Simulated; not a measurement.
**What strain does to SrTe (h-MgO type)**

SrTe, h-MgO type, relaxed with r2SCAN in a PAW code. Space group P6_3/mmc (No. 194), hexagonal; a = 5.677 Å, c = 6.642 Å in the conventional setting, 46.35 Å³ an atom. Around Sr lie 5 Te at 3.28–3.32 Å; around Te lie 5 Sr at 3.28–3.32 Å.

The axes x, y and z are those of this cell:
```xyz
4
Lattice="5.6769 0.0000 0.0000 -2.8385 4.9164 0.0000 0.0000 0.0000 6.6421" Properties=species:S:1:pos:R:3 pbc="T T T"
Sr    0.0000    3.2776    1.6605
Sr    2.8385    1.6388    4.9816
Te    2.8385    1.6388    1.6605
Te    0.0000    3.2776    4.9816
```

Unstrained: The PBE gap is indirect, 2.154 eV (Γ to K), below the direct gap of 2.284 eV at Γ. The r2SCAN gap is indirect, 2.539 eV (Γ to K), below the direct gap of 2.731 eV at Γ. Meshes: PBE 6×6×4, r2SCAN 6×6×4. Strains are changes of length per length, and xy shears are angles. After each strain the atoms were relaxed again with r2SCAN within the symmetry that the strain leaves, so tilts or polar shifts that break it weren't tested; points keep the names that they have in the unstrained zone. These are computed values for a spin-unpolarised cell that may be hypothetical; none is a measurement.

Changes of the least gap in eV (an overlap counts as a negative gap):

| strain | volume change (%) | space group | PBE | r2SCAN | energy rise, r2SCAN (meV/atom) |
| --- | --- | --- | --- | --- | --- |
| xy shear, engineering strain (angle) +3.45 % | 0.0 | P2_1/m | 0.000 | 0.000 | 0.2 |

Xy shear, engineering strain (angle) +3.45 %. r2SCAN: the gap goes from 2.539 to 2.539 eV (0.000 eV); the edges go from Γ → K to Γ → (1/3, 0.349, 0). Stress change with r2SCAN, compression positive: xx -0.03, yy -0.01, zz -0.01, xy -0.05 GPa.

Spin-orbit coupling is left out, which matters wherever the heavy atoms make up the band edges.

Cost: 3 timed runs behind this (inputs of 4 atoms) took 16 to 87 s of wall time each, on 2 to 4 threads (processor not recorded). Among them: PBE single point, 16 s on 4 threads; r2SCAN single point, 35 s on 4 threads. Each time covers all that its run computed. The program was a development build.
